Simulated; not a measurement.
# A trial form of Ba3Bi2

Method: DFT PBE, scalar-relativistic, plane waves, PAW. Cutoff 420 eV, Gaussian smearing, Γ-centred meshes. Cell and atoms relax first on a coarse mesh, the cell is then made exact in the group found at 0.06 to 0.08 Å, and last on a converged mesh; the steps can't lower the symmetry of their start. No spin polarisation.

The guess for Ba3Bi2 was made by a generator: species swapped into a database cell of Gd3Ga2 (P4/mbm, No. 127), with Ba on the Gd sites and Bi on the Ga sites. Its size is a rough estimate.

```
Ba Bi
1.0
     8.72804    0.00000    0.00000
     0.00000    8.72804    0.00000
     0.00000    0.00000    4.94746
Ba Bi
6 4
Cartesian
  7.2154 5.8767 0.0000
  1.5127 2.8513 0.0000
  5.8767 1.5127 0.0000
  2.8513 7.2154 0.0000
  4.3640 4.3640 2.4737
  0.0000 0.0000 2.4737
  5.4036 7.6885 2.4737
  3.3244 1.0396 2.4737
  7.6885 3.3244 2.4737
  1.0396 5.4036 2.4737
```

Formation energies are uncorrected and refer to the elements' standard structures at the same level.

Question: Where does the relaxation end?

Answer: The symmetry stays P4/mbm (No. 127). The volume per atom grows by 17.8 %, from 37.7 to 44.4 Å³. The shortest distance goes from 2.94 Å (Bi–Bi) to 3.59 Å (Ba–Bi). The ratio c/a of the conventional cell changes by a factor of 0.84. Conventional cell: a = 9.768 Å, c = 4.655 Å. Around Ba on a site of symmetry m2m lie 6 Bi at 3.59–3.77 Å, 1 Ba at 3.70 Å and 6 Ba at 4.46–4.65 Å; Ba on a site of symmetry 4/m has 4 Bi at 3.63 Å and 10 Ba at 4.46–4.65 Å; around Bi lie 8 Ba at 3.59–3.77 Å.

```xyz
10
Lattice="9.7679 0.0000 0.0000 0.0000 9.7679 0.0000 0.0000 0.0000 4.6546" Properties=species:S:1:pos:R:3 pbc="T T T"
Ba    8.4608    6.1911    0.0000
Ba    1.3071    3.5768    0.0000
Ba    6.1911    1.3071    0.0000
Ba    3.5768    8.4608    0.0000
Ba    4.8840    4.8840    2.3273
Ba    0.0000    0.0000    2.3273
Bi    6.5262    8.1257    2.3273
Bi    3.2418    1.6422    2.3273
Bi    8.1257    3.2418    2.3273
Bi    1.6422    6.5262    2.3273
```

Question: Give its energy and gap.

Answer: The formation energy is −0.88 eV/atom and the gap on the 4×4×8 mesh of the 10-atom cell is 0.07 eV by band count, less than the smearing, so the run treats it as a metal.

The last run used Gaussian smearing of 0.10 eV. These runs have no spin–orbit coupling, which can matter for Bi. A later test with randomly moved atoms ended 2 meV/atom lower, in P4bm at a loose tolerance, which is no clear verdict on its stability. Another cell of the same search, in P-3m1, lies 52 meV/atom lower, so this cell isn't the stable form at this level. Small gaps are read on the mesh alone, and bands can cross between its points.

Cost: 3 of the runs behind this (PBE cell relaxation; inputs of 5 to 10 atoms) took 26 s to 1.9 min of wall time each, on one thread of AMD EPYC 9R45 (Zen 5). Launch command: `dft run input.yaml --threads 1 --pin off --max-ram 2560MiB --backend cpu --events-out ev --progress --plain --runs-dir out`. The hosts were shared with other jobs. The program was a development build.
